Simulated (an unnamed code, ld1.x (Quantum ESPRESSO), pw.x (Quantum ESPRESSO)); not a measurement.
## osmium: does the TM potential hold in the solid?

```json
{"Element": "osmium", "Generator": "ld1.x (Quantum ESPRESSO) 7.5", "Type": "norm-conserving Troullier–Martins (Kleinman–Bylander form)", "Functional": "PBEsol", "Relativity": "scalar-relativistic", "Frozen core": "[Xe] 4f14", "Valence charge": "8", "Reference configuration": "5d6 6s2 6p0", "Partial waves": "6s (bound): rc 1.85 bohr; 6p (bound, empty): rc 3.75 bohr; 5d (bound): rc 1.70 bohr; 5f channel at 0.45 Ry: rc 3.40 bohr", "Local potential": "the f channel", "Core correction": "a·sin(br)/r model core inside 1.50 bohr"}
```

Crystal test: sc Os in pw.x 7.5, no spin, 13³ k-points, Fermi–Dirac smearing 0.01 Ry, cutoffs 85/340 Ry. The reference is all-electron LAPW (unnamed code) with the same functional, mesh and smearing; V0 and B0 come from Birch–Murnaghan fits to the pressures at five volumes. Errors are pseudo minus all-electron; Δ is the rms difference of the E(V) curves that follow from these fits, minima aligned, over ±6 % about the mean V0. Mesh and smearing are coarse, so the numbers serve the comparison and aren't converged zero-temperature values; the lattice is a test structure that the element need not adopt.

```
V (Å³/atom)  P all-electron (GPa)  P pseudo (GPa)
     15.412                 16.99           11.78
     15.817                  7.89            3.30
     16.223                 -0.01           -4.06
     16.629                 -6.86          -10.47
     17.034                -12.81          -16.03
```

All-electron: a0 = 2.531 Å (V0 = 16.22 Å³/atom), B0 = 294.0 GPa.

Pseudopotential: mean pressure error (GPa): -4.14; a0 (Å): 2.519; a0 error (%): -0.48; B0 error (%): -0.3; Δ (meV/atom): 15.0. The largest radius (3.75 bohr) exceeds half the bond length (2.39 bohr), so the spheres overlap, which is one possible source of error among others. The logarithmic derivative shows an extra or strongly shifted pseudo pole above the reference energy (s near 0.52 Ry).

Q: At the middle volume, how do free energy and pressure move when the wave cutoff is lowered (ecutrho kept at four times it)?

A:

| cutoff (Ry) | shift of F (meV/atom) | shift of P (GPa) |
| --- | --- | --- |
| 38 | +41.7 | -2.38 |
| 51 | +19.1 | -0.14 |
| 68 | +2.7 | -0.17 |

The run at the middle volume (84 k-points, 8 iterations) took about 12 s on one core of a shared host (Neoverse-V2, 96 threads, 742 GiB, load 78).
